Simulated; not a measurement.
An input:

```yaml
crystal:
  lattice:
    - [3.0075705459, 0.0, 0.0]
    - [-1.5037852729, 2.6046324965, 0.0]
    - [0.0, 0.0, 4.5862919359]
  atoms:
    - { symbol: As, position: [0.3333333333, 0.6666666667, 0.25] }
    - { symbol: As, position: [0.6666666667, 0.3333333333, 0.75] }
hamiltonian:
  xc: revpbe
  pseudopotentials:
    kind: paw
    paw:
      As: "pseudopotentials/As.paw"
basis:
  ecutwfc: 420
  fft_grid_basis: typed
kpoints:
  mp_grid: { grid: [13, 13, 8], shift: [0, 0, 0] }
magnetization:
  spin_polarized: false
scf:
  occupations: { method: fermi_dirac, width: 0.1 }
  lower_state_search: "off"
output:
  stress: true
```

Terminal output

```
Engine: dft, aarch64-unknown-linux-gnu
Pseudopotentials: kind: paw
Pseudopotential: As, paw, valence charge 15, recommended cutoff 420 eV (normal) 
Functional definition: revPBE
  parameter kappa = 1.245
  parameter beta = 0.06672455060314922
  exchange = pbe_x(kappa = kappa, mu = beta*pi^2/3)
  correlation = pbe_c(beta = beta)
Crystal: 2 atoms, lattice volume = 35.927 Å³
Basis set: ecut = 420 eV, 699 PW (Γ)
Bands: 19, of which v1, the nominal top of the filled ones, is band 15 counted from 1 (14 counted from 0)
Symmetry: 24 space group operations
Space group: P63/mmc (ITA 194), of the structure as read, at distance tolerance 3.3e-5 Å
k-points: 105 of 1352
Non-local potential: As, projectors of the file, l = 0: 2, l = 1: 2, l = 2: 3, l = 3: 1
PAW form: soft (Blöchl's): semilocal exchange-correlation on the pseudo side does not see the compensation charge
PAW frozen core: As, regenerated for the run's functional, and the local potential with it (the file was generated under x = pbe(κ = 0.804, μ = 0.2195149727645171), c = pbe(β = 0.06672455060314922))
PAW one-centre angular grid: As, 590 points (default); XC on 64 Gauss nodes
Initial density: superposition of atomic densities (neutral atoms: chi_scale 0, normalization atom), corrected by the library's trained network
Initial wavefunctions: pseudopotential atomic-orbital guess
Functional: x = revpbe(κ = 1.245, μ = 0.2195149727645171), c = pbe(β = 0.06672455060314922)
SCF iter   1: F=—  HF=-9719.478296 eV  |F-HF|=—  |Δ(HF+E_count)|=         —  Δρ=2.33e-3  dr2=7.89e-4  ethr=1.77e-3  ⟨swp⟩=5.1  Hψ=8977  notcnv=0
SCF iter   2: F=—  HF=-9719.478694 eV  |F-HF|=—  |Δ(HF+E_count)|=   3.98e-4  Δρ=1.43e-3  dr2=3.88e-4  ethr=2.63e-6  ⟨swp⟩=2.0  Hψ=4046  notcnv=0
SCF iter   3: F=—  HF=-9719.478977 eV  |F-HF|=—  |Δ(HF+E_count)|=   2.82e-4  Δρ=5.12e-4  dr2=3.93e-5  ethr=1.29e-6  ⟨swp⟩=2.4  Hψ=2975  notcnv=0
SCF iter   4: F=—  HF=-9719.479025 eV  |F-HF|=—  |Δ(HF+E_count)|=   4.85e-5  Δρ=4.98e-5  dr2=5.23e-7  ethr=1.31e-7  ⟨swp⟩=2.7  Hψ=3647  notcnv=0
SCF iter   5: F=—  HF=-9719.479026 eV  |F-HF|=—  |Δ(HF+E_count)|=   2.23e-7  Δρ=6.73e-6  dr2=1.37e-8  ethr=1.74e-9  ⟨swp⟩=2.0  Hψ=3553  notcnv=0
SCF iter   6: F=-9719.479026 eV  HF=-9719.479026 eV  |F-HF|=6.97e-9  |Δ(HF+E_count)|=   4.36e-8  Δρ=1.97e-6  dr2=1.04e-9  ethr=4.56e-11  ⟨swp⟩=4.0  Hψ=6487  notcnv=0
SCF 1 converged in 6 iterations: F = -9719.479026 eV  dr2 = 1.04e-9
SCF converged after 6 iterations
Free energy (F): -9719.479026 eV
Harris-Foulkes:  -9719.479026 eV  (|F-HF|=6.97e-9)
Internal energy: -9719.442533 eV  (E = F + TS)
E sigma→0 (E₀):  -9719.460779 eV
Entropy (-TS):   -0.036493 eV (-18.246 meV/atom)
Fermi energy:    13.606227 eV
--- Per-component energies (eV) ---
  E_band       = -380.528086
  E_kinetic    = 205.565726
  E_local      = -2796.318369  (includes V_loc(G=0)·N_el)
  E_nonlocal   = -1344.135756
  E_hartree    = 1621.653190
  E_xc         = -159.438712
  E_vxc        = -159.557549  (∫ρ·V_xc dr)
  E_paw        = -3675.767794  (= ΣΔE_a)
  E_vpaw       = 470.608860  (= ΣTr[D̂ρ^β])
  E_aug_tail   = 0.000014  (compensation charges beyond the density's cutoff)
  E_ewald      = -3570.664203
  E_core_change = -0.336629  (= ΣΔE_core)
  E_smearing   = -0.036493  (= −TS)
  E_closure    = -0.000000  (closes the sum)
  Σ components = -9719.479026   (vs F -9719.479026, Δ=0.00e0)
--- Stress (GPa, compression-positive) ---
        7.681808       0.000000      -0.000000
        0.000000       7.681808      -0.000000
       -0.000000      -0.000000       8.062499
  P = ⅓ Tr σ = 7.8087 GPa (78.087 kbar)
```

The revPBE equation of state behind this (2 atoms in its input) took 1.9 s of wall time on 2 threads of Arm Neoverse V1. The host was shared with other jobs. The program was a development build.
